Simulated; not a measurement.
How the functional changes EuN (rocksalt start)

The compound was started in one structure type and brought to zero pressure at each level (plane-wave PAW code unnamed, Gaussian smearing of 0.05 eV, scalar-relativistic unless SOC, spin–orbit coupling, is named). PBE+U (6 eV): U_eff = 6 eV on Eu 4f.

Whether the compound forms in this structure isn't claimed.

The cell at PBE+U (6 eV) (neighbours within 15 % of each site's shortest distance, so a longer bond may be listed from one end only): Symmetry: Fm-3m, No. 225, cubic system. Conventional cell: a = 5.031 Å, b = 5.031 Å, c = 5.031 Å, α = 90.00°, β = 90.00°, γ = 90.00°. Eu (site symmetry m-3m) is surrounded by 6 N at 2.52 Å. Around N (site symmetry m-3m) lie 6 Eu at 2.52 Å.

```csv
level,cutoff (eV),k-mesh,final group,a (Å),V (Å³/atom),gap (eV),B0 (GPa),E_f (eV/atom),largest moment (μB),moments
PBE+U (6 eV)†,420,10×10×10,Fm-3m,5.031,15.92,metal,142,–,5.96,parallel
r²SCAN,500,12×12×12,Fm-3m,5.041,16.01,metal,124,-1.12,6.24,"parallel, with small opposed ones on other atoms"
```

Volumes against r²SCAN: PBE+U (6 eV) −0.6 %. The row with U is PBE-based, so its shift against another functional mixes the two effects.

† A lower electronic state or magnetic order may exist, which would shift these entries. The magnetic order is the one that the runs kept or chose among a few; it needn't be the lowest. Without a U the 4f levels of Eu lie too near the Fermi level. Spin–orbit coupling is left out, which matters for the heaviest elements here. All functionals run on datasets generated with PBE. E_f is the formation energy from the elements run alike, at 0 K, without zero-point energy or any correction for the binding of gas molecules; it is good to about 0.01 eV/atom as a calculation, less where an element has an open f shell.

All runs used the PAW datasets of the set soft_2.

Timing: 14 of the runs behind this (inputs of 2 atoms) took 9 to 82 s of wall time each (median 18 s), on 2 threads of Arm Neoverse V1. Of these: PBE+U single point (7 runs), 9 to 14 s each; r2SCAN single point (6 runs), 60 to 82 s each. Launch command: `dft run input.yaml --threads 2 --pin off --max-ram 2662MiB --backend cpu --events-out ev --progress --plain --runs-dir out`. This isn't a like-for-like benchmark. The hosts were shared, so the times are rough. The program was a development build.
